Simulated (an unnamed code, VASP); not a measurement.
# GaHN (zigzag GaN ribbon N=2 H edges): VASP beside the unnamed code

Aim: how closely do two programs agree when they are given the same cell, functional and k mesh? The cell is taken from a series of runs on this material, whose earlier steps may have relaxed, scaled, displaced or heated it; both programs get it as it stands. Other levels of theory on this material are compared in a session of their own.

Main program and level: unnamed code; plane waves, with VASP 6.6.1 beside it; r2SCAN and PBE, spin-orbit coupling.

**1. The starting structure**

The cell holds 6 atoms: 2 H, 2 Ga and 2 N. Its edges and angles: a = 13.250 Å, b = 7.000 Å, c = 3.218 Å, α = 90.0°, β = 90.0°, γ = 90.0°. Vacuum lies along a and b. The structure's axis is c.

**2. The unnamed code: single point, r2SCAN**

The unnamed code runs on its default PAW (the set named soft_2) files.

A single point takes one fixed geometry, so differences don't come from the geometry; what else differs is listed under the comparison.

Contents of input.yaml:

```yaml
crystal:
  lattice:
    - [13.25, 0.0, 0.0]
    - [0.0, 7.0, 0.0]
    - [0.0, 0.0, 3.2177285074]
  atoms:
    - { symbol: H, position: [0.263022252, 0.5, 0.0] }
    - { symbol: Ga, position: [0.380491529, 0.5, 0.0] }
    - { symbol: "N", position: [0.657101128, 0.5, 0.0] }
    - { symbol: H, position: [0.733861147, 0.5, 0.0] }
    - { symbol: "N", position: [0.451217308, 0.5, 0.5] }
    - { symbol: Ga, position: [0.591287769, 0.5, 0.5] }
kpoints:
  mp_grid: { grid: [1, 1, 19] }
  band_path: { path: ["Γ", Z], npoints: 50 }
scf:
  occupations: { method: fermi_dirac, width: 0.05 }
hamiltonian:
  xc: r2scan
```

The run is started by

```sh
$ dft run input.yaml --threads 8 --pin off --max-ram 16384MiB --backend cpu --events-out ev --progress --plain --runs-dir out
```

Numbers of over 12 decimals in the logs are rounded to 6 here.

Output:

```text
Engine: dft, x86_64-unknown-linux-gnu
Pseudopotentials: kind: paw
Pseudopotential: H, paw, valence charge 1, recommended cutoff 500 eV (meta_gga), H.paw
Pseudopotential: Ga, paw, valence charge 13, recommended cutoff 500 eV (meta_gga), Ga.paw
Pseudopotential: N, paw, valence charge 5, recommended cutoff 500 eV (meta_gga), N.paw
Functional definition: r2SCAN
  parameter k0 = 0.174
  parameter k1 = 0.065
  parameter a1 = 4.9479
  exchange = r2scan_x(k0 = k0, k1 = k1, a1 = a1)
  correlation = r2scan_c
Crystal: 6 atoms, lattice volume = 298.444 Å³
Basis set: ecut = 500 eV, 7527 PW (Γ), exchange–correlation on 400×216×96 points (64 copies of the dense FFT grid, shifted against one another)
Bands: 25, of which v1, the nominal top of the filled ones, is band 19 counted from 1 (18 counted from 0)
Symmetry: 4 space group operations
Space group: Pmm2 (ITA 25), of the structure as read, at distance tolerance 6.7e-5 Å
k-points: 10 of 19
Non-local potential: H, projectors of the file, l = 0: 2, l = 1: 1
Non-local potential: Ga, projectors of the file, l = 0: 2, l = 1: 2, l = 2: 3, l = 3: 1
Non-local potential: N, projectors of the file, l = 0: 2, l = 1: 2, l = 2: 1
PAW form: soft (Blöchl's): semilocal exchange-correlation on the pseudo side does not see the compensation charge
PAW frozen core: Ga, regenerated for the run's functional (the file was generated under x = pbe(κ = 0.804, μ = 0.219515), c = pbe(β = 0.066725))
PAW frozen core: N, regenerated for the run's functional (the file was generated under x = pbe(κ = 0.804, μ = 0.219515), c = pbe(β = 0.066725))
PAW one-centre angular grid: H, 302 points (default); XC on 160 Gauss nodes
PAW one-centre angular grid: Ga, 590 points (default); XC on 160 Gauss nodes
PAW one-centre angular grid: N, 302 points (default); XC on 160 Gauss nodes
Initial density: superposition of atomic densities (neutral atoms: chi_scale 0, normalization atom), corrected by the library's trained network
Initial wavefunctions: pseudopotential atomic-orbital guess
Functional: x = r2scan, c = r2scan; τ floored in thin density (d = 2e-4 eV/Å³)
SCF iter   1: F=—  HF=-8382.609539 eV  |F-HF|=—  |Δ(HF+E_count)|=         —  Δρ=5.42e-3  dr2=4.30e-2  dr2_τ=2.31e-1  ethr=1.77e-3  ⟨swp⟩=7.1  Hψ=1341  notcnv=0
preconditioner: auto → Resta (q_TF=auto, 1.935 Å⁻¹)  ε∞=1.7  [insulator: Δε(μ)=3.583 eV  Ē_g=15.781 eV  σ=0.050 eV  W_gap=1.00  n_scr=28 (ndim 8)  ℏωp=13.3 eV  f_vac=0.685  D(μ)=0.00/eV (n_scr^D=0)  ε∞_Penn≈1.7  vacuum switching on, ρ_ref=1.8e-2 e/Å³]
SCF iter   2: F=—  HF=-8382.595200 eV  |F-HF|=—  |Δ(HF+E_count)|=   1.43e-2  Δρ=2.09e-3  dr2=8.31e-3  dr2_τ=5.13e-4  ethr=1.13e-4  ⟨swp⟩=3.5  Hψ=603  notcnv=0  defer=16
SCF iter   3: F=—  HF=-8382.597625 eV  |F-HF|=—  |Δ(HF+E_count)|=   2.42e-3  Δρ=1.35e-3  dr2=2.42e-3  dr2_τ=2.08e-4  ethr=2.19e-5  ⟨swp⟩=2.5  Hψ=459  notcnv=0  defer=16
SCF iter   4: F=—  HF=-8382.599733 eV  |F-HF|=—  |Δ(HF+E_count)|=   2.11e-3  Δρ=4.09e-4  dr2=5.53e-4  dr2_τ=1.03e-4  ethr=6.36e-6  ⟨swp⟩=2.9  Hψ=478  notcnv=0  defer=16
SCF iter   5: F=—  HF=-8382.599693 eV  |F-HF|=—  |Δ(HF+E_count)|=   3.98e-5  Δρ=8.19e-5  dr2=1.39e-5  dr2_τ=1.21e-6  ethr=1.45e-6  ⟨swp⟩=2.7  Hψ=472  notcnv=0  defer=16
SCF iter   6: F=—  HF=-8382.599639 eV  |F-HF|=—  |Δ(HF+E_count)|=   5.42e-5  Δρ=2.78e-5  dr2=1.81e-6  dr2_τ=2.04e-7  ethr=3.67e-8  ⟨swp⟩=2.0  Hψ=479  notcnv=0  defer=16
SCF iter   7: F=—  HF=-8382.599644 eV  |F-HF|=—  |Δ(HF+E_count)|=   4.78e-6  Δρ=7.89e-6  dr2=1.99e-7  dr2_τ=1.78e-8  ethr=4.76e-9  ⟨swp⟩=2.0  Hψ=457  notcnv=0  defer=16
SCF iter   8: F=-8382.599644 eV  HF=-8382.599644 eV  |F-HF|=2.12e-8  |Δ(HF+E_count)|=   2.14e-7  Δρ=2.85e-6  dr2=2.51e-8  dr2_τ=3.29e-9  ethr=2.63e-10  ⟨swp⟩=11.8  Hψ=1012  notcnv=0
SCF 1 converged in 8 iterations: F = -8382.599644 eV  dr2 = 2.51e-8
  greatest PAW one-centre occupation: 0.995 electrons in one spin orbital (limit 2), on the Ga atom at site 5 (counted from 0), in its partial waves of l = 2
NSCF: frozen V_eff on 51 k-points
SCF converged after 8 iterations
Free energy (F): -8382.599644 eV
Harris-Foulkes:  -8382.599644 eV  (|F-HF|=2.12e-8)
Internal energy: -8382.599644 eV  (E = F + TS)
E sigma→0 (E₀):  -8382.599644 eV
Fermi energy:    -1.487575 eV
--- Per-component energies (eV) ---
  E_band       = -493.685700
  E_kinetic    = 516.147265
  E_local      = -12287.215642  (includes V_loc(G=0)·N_el)
  E_nonlocal   = 950.993929
  E_hartree    = 5756.805484
  E_xc         = -258.450998
  E_vxc        = -309.935107  (∫ρ·V_xc dr)
  E_paw        = -4269.815984  (= ΣΔE_a)
  E_vpaw       = -895.758811  (= ΣTr[D̂ρ^β])
  E_aug_tail   = -0.000960  (compensation charges beyond the density's cutoff)
  E_vtau       = 18.465935  (kinetic-family band-sum trace: ∫τ·v_τ [+ j·A + Jᵃ·Aᵃ] dr)
  E_ewald      = 1210.302533
  E_core_change = -1.365269  (= ΣΔE_core)
  E_smearing   = -0.000000  (= −TS)
  E_closure    = 0.000000  (closes the sum)
  Σ components = -8382.599644   (vs F -8382.599644, Δ=0.00e0)
--- Band table (eV; the first three rows and the last of 10) ---
  k-point 0: bands = [... 15 lower, -4.9869, -4.5626, -4.1639, -4.0180, 0.2745, 1.5957, 1.7220, 2.5279, ... 2 higher]
  k-point 1: bands = [... 15 lower, -5.1283, -4.5953, -4.1393, -4.1338, 0.3734, 1.6798, 1.7318, 2.5781, ... 2 higher]
  k-point 2: bands = [... 15 lower, -5.2227, -4.7998, -4.3414, -4.0676, 0.6282, 1.7578, 1.8920, 2.7240, ... 2 higher]
  k-point 9: bands = [... 15 lower, -6.0085, -5.3715, -3.6444, -3.3137, 1.5202, 2.5178, 2.6961, 3.6042, ... 2 higher]
```

Run time: 2.2 s. Hardware: 8 threads of AMD EPYC 9R45 (Zen 5), shared host; peak memory 1.3 GiB.

The column dr2 measures how far the density is from self-consistency, as an energy; F and HF (Harris–Foulkes) agree once it is small.

**3. VASP: single point, r2SCAN**

The same cell, functional, mesh and smearing now go to VASP, with its own data sets.

Lines of VASP's logs that name or quote its potential files are left out.

Contents of INCAR:

```
SYSTEM = GaHN
PREC = Accurate
ENCUT = 580
EDIFF = 1E-06
NELM = 120
ISMEAR = -1
SIGMA = 0.05
LREAL = .FALSE.
ALGO = Normal
METAGGA = R2SCAN
LASPH = .TRUE.
NBANDS = 25
LORBIT = 11
LWAVE = .FALSE.
LCHARG = .FALSE.
ISIF = 2
GGA_COMPAT = .FALSE.
EFERMI = MIDGAP
LMIXTAU = .TRUE.
KPAR = 2
```

Contents of POSCAR:

```
GaHN
1.0
   13.2500000000      0.0000000000      0.0000000000
    0.0000000000      7.0000000000      0.0000000000
    0.0000000000      0.0000000000      3.2177285074
H Ga N
2 2 2
Direct
    0.2630222520      0.5000000000      0.0000000000
    0.7338611470      0.5000000000      0.0000000000
    0.3804915290      0.5000000000      0.0000000000
    0.5912877690      0.5000000000      0.5000000000
    0.6571011280      0.5000000000      0.0000000000
    0.4512173080      0.5000000000      0.5000000000
```

Contents of KPOINTS:

```
Automatic mesh
0
Gamma
1 1 19
0 0 0
```

The projector-augmented-wave data sets are H, Ga_d and N (PBE family, release 64).

The run is started by

```sh
$ mpirun -np 2 vasp_std
```

Output:

```text
[banner, memory and clock lines left out]
running    2 mpi-ranks, on    1 nodes
 distrk:  each k-point on    1 cores,    2 groups
 distr:  one band on    1 cores,    1 groups

 POSCAR found type information on POSCAR H GaN
 POSCAR found :  3 types and       6 ions
|                                                                             |
|               ----> ADVICE to this user running VASP <----                  |
|                                                                             |
|     You enforced a specific xc type in the INCAR file but a different       |
|     [... a line on the potential file left out ...]
|     I HOPE YOU KNOW WHAT YOU ARE DOING!                                     |
|                                                                             |

 LDA part: xc-table for (None), standard interpolation
 POSCAR, INCAR and KPOINTS ok, starting setup
 FFT: planning ... GRIDC
 FFT: planning ... GRID_SOFT
 FFT: planning ... GRID
 WAVECAR not read
 entering main loop
       N       E                     dE             d eps       ncg     rms          rms(c)
DAV:   1     0.267148344223E+03    0.26715E+03   -0.18005E+04   532   0.153E+03
DAV:   2    -0.584608271053E+01   -0.27299E+03   -0.26369E+03   668   0.335E+02
DAV:   3    -0.582664829707E+02   -0.52420E+02   -0.52142E+02   607   0.140E+02
DAV:   4    -0.613813326514E+02   -0.31148E+01   -0.31085E+01   740   0.403E+01
DAV:   5    -0.614280457869E+02   -0.46713E-01   -0.46660E-01   640   0.450E+00    0.124E+01
DAV:   6    -0.520189793707E+02    0.94091E+01   -0.23170E+01   942   0.558E+01    0.445E+00
DAV:   7    -0.493068481752E+02    0.27121E+01   -0.30484E+00   646   0.139E+01    0.313E+00
DAV:   8    -0.514331987930E+02   -0.21264E+01   -0.11318E+00   660   0.204E+01    0.125E+00
DAV:   9    -0.492597331821E+02    0.21735E+01   -0.79376E-01   556   0.975E+00    0.102E+00
DAV:  10    -0.487284033891E+02    0.53133E+00   -0.18834E-01   652   0.577E+00    0.388E-01
DAV:  11    -0.487974302280E+02   -0.69027E-01   -0.24402E-01   502   0.349E+00    0.421E-01
DAV:  12    -0.487338577545E+02    0.63572E-01   -0.10104E-01   502   0.288E+00    0.153E-01
DAV:  13    -0.486252604664E+02    0.10860E+00   -0.84137E-02   552   0.198E+00    0.231E-01
DAV:  14    -0.485999587126E+02    0.25302E-01   -0.94254E-03   561   0.120E+00    0.206E-01
[...]
DAV:  28    -0.486359060371E+02   -0.11275E-03   -0.62108E-05   520   0.673E-02    0.855E-03
DAV:  29    -0.486358626578E+02    0.43379E-04   -0.61879E-05   506   0.718E-02    0.740E-03
DAV:  30    -0.486359504506E+02   -0.87793E-04   -0.14961E-05   508   0.341E-02    0.635E-03
DAV:  31    -0.486359662555E+02   -0.15805E-04   -0.96236E-06   510   0.317E-02    0.576E-03
DAV:  32    -0.486359588986E+02    0.73568E-05   -0.88751E-06   504   0.323E-02    0.422E-03
DAV:  33    -0.486359802440E+02   -0.21345E-04   -0.74668E-06   504   0.280E-02    0.168E-03
DAV:  34    -0.486359813163E+02   -0.10723E-05   -0.14121E-06   362   0.136E-02    0.800E-04
DAV:  35    -0.486359822229E+02   -0.90656E-06   -0.12532E-06   346   0.117E-02
   1 F= -.48635982E+02 E0= -.48635982E+02  d E =-.232639E-15
```

Hardware: 2 MPI ranks of AMD EPYC 7R43 (Zen 3), shared host.

From OUTCAR (step 3):

```text
ion  position               nearest neighbor table
   1  0.263  0.500  0.000-   3 1.56
   2  0.734  0.500  0.000-   5 1.02
   3  0.380  0.500  0.000-   1 1.56   6 1.86   6 1.86
   4  0.591  0.500  0.500-   5 1.83   5 1.83   6 1.86
   5  0.657  0.500  0.000-   2 1.02   4 1.83   4 1.83
   6  0.451  0.500  0.500-   4 1.86   3 1.86   3 1.86

  LATTYP: Found a simple orthorhombic cell.
 ALAT       =     3.2177285074
 B/A-ratio  =     2.1754476749
 C/A-ratio  =     4.1178116704

 Subroutine GETGRP returns: Found  4 space group operations
 (whereof  4 operations were pure point group operations)

The static configuration has the point symmetry C_2v.

 Found     10 irreducible k-points:

   k-points           NKPTS =     10   k-points in BZ     NKDIM =     10   number of bands    NBANDS=     25

   dimension x,y,z NGX =   108 NGY =   56 NGZ =   28
   dimension x,y,z NGXF=   216 NGYF=  112 NGZF=   56

   ENCUT  =  580.0 eV  42.63 Ry    6.53 a.u.  26.02 13.75  6.32*2*pi/ulx,y,z

   NELECT =      38.0000    total number of electrons

 k-points in reciprocal lattice and weights: Automatic mesh
   0.00000000  0.00000000  0.00000000       0.053
   0.00000000  0.00000000  0.05263158       0.105
   0.00000000  0.00000000  0.10526316       0.105
   0.00000000  0.00000000  0.15789474       0.105
   0.00000000  0.00000000  0.21052632       0.105
   0.00000000  0.00000000  0.26315789       0.105
   0.00000000  0.00000000  0.31578947       0.105
   0.00000000  0.00000000  0.36842105       0.105
   0.00000000  0.00000000  0.42105263       0.105
   0.00000000  0.00000000  0.47368421       0.105

 average (electrostatic) potential at core
       1 -40.6983       2 -43.8849       3 -77.2889       4 -77.1268       5 -73.6965
       6 -73.6021

 E-fermi :  -2.2050

 k-point     1 :       0.0000    0.0000    0.0000
  band No.  band energies     occupation
    ...
     15      -6.0371      2.00000
     16      -5.6672      2.00000
     17      -5.2451      2.00000
     18      -4.8534      2.00000
     19      -4.6971      2.00000
     20      -0.4066      0.00000
     21       0.9174      0.00000
     22       1.0225      0.00000
     23       1.8329      0.00000
     24       2.3366      0.00000
    ...

 k-point     2 :       0.0000    0.0000    0.0526
  band No.  band energies     occupation
    ...
     15      -6.0053      2.00000
     16      -5.8089      2.00000
     17      -5.2771      2.00000
     18      -4.8289      2.00000
     19      -4.8138      2.00000
     20      -0.3065      0.00000
     21       1.0027      0.00000
     22       1.0323      0.00000
     23       1.8824      0.00000
     24       2.3996      0.00000
    ...

 k-point     3 :       0.0000    0.0000    0.1053
  band No.  band energies     occupation
    ...
     15      -6.1677      2.00000
     16      -5.9111      2.00000
     17      -5.4798      2.00000
     18      -5.0236      2.00000
     19      -4.7571      2.00000
     20      -0.0489      0.00000
     21       1.0582      0.00000
     22       1.2177      0.00000
     23       2.0270      0.00000
     24       2.5777      0.00000
    ...

  Total       -1.6582731      0.2107624     -1.7375191      0.0000000      0.0000000      0.0000000
  in kB       -8.9023222      1.1314631     -9.3277493      0.0000000      0.0000000      0.0000000
  external PRESSURE =      -5.6995362 kB  Pullay stress =       0.0000000 kB

  energy-cutoff  :      580.00
  volume of cell :      298.44
      direct lattice vectors                 reciprocal lattice vectors
    13.250000000  0.000000000  0.000000000     0.075471698  0.000000000  0.000000000
     0.000000000  7.000000000  0.000000000     0.000000000  0.142857143  0.000000000
     0.000000000  0.000000000  3.217728507     0.000000000  0.000000000  0.310778239

 POSITION                                       TOTAL-FORCE (eV/Angst)
 -----------------------------------------------------------------------------------
      3.48504      3.50000      0.00000         0.190889      0.000000      0.000000
      9.72366      3.50000      0.00000        -0.250649      0.000000      0.000000
      5.04151      3.50000      0.00000         0.089061      0.000000      0.000000
      7.83456      3.50000      1.60886        -0.019031      0.000000      0.000000
      8.70659      3.50000      0.00000        -0.023941      0.000000      0.000000
      5.97863      3.50000      1.60886         0.013672      0.000000      0.000000
 -----------------------------------------------------------------------------------
    total drift:                                0.021452     -0.000000      0.000001

  FREE ENERGIE OF THE ION-ELECTRON SYSTEM (eV)
  ---------------------------------------------------
  free  energy   TOTEN  =       -48.6359822229 eV

  energy  without entropy=      -48.6359822229  energy(sigma->0) =      -48.63598222

 total charge
# of ion       s       p       d       tot
------------------------------------------
    1        0.537   0.010   0.000   0.547
    2        0.634   0.088   0.000   0.722
    3        0.841   0.866  10.101  11.808
    4        0.803   0.912  10.174  11.888
    5        1.216   2.638   0.000   3.853
    6        1.225   2.524   0.000   3.749
--------------------------------------------------
tot          5.255   7.039  20.275  32.568

[... 3 further parts left out ...]
```

**4. Side by side**

Known differences besides the potentials themselves: VASP keeps PBE cores, the unnamed code makes them for the functional; the cutoff is 500 eV in the unnamed code and 580 eV in VASP. Total energies have different zeros and are not compared.

Compared:

```
              quantity  unnamed  VASP  difference
gap on the k mesh (eV)   3.588  3.597      -0.009
```

A gap on the mesh is an upper bound, since the band edges may lie between its points.

[end of part 1 of 2]

[Lines on the potential files, build, host, timing and source positions are cut from VASP's logs without a mark.]

[Logs are printed without paths, hosts, clocks, repeated set-up lines and the standing remarks that a program may print on its own settings, such as how far it seeks lower states.]

[Hosts, paths, dates, database ids (printed as entryN), source tags and the programs' standing remarks are cut or masked in the printed files.]

[VASP runs that did not converge can be left out without a line of their own.]
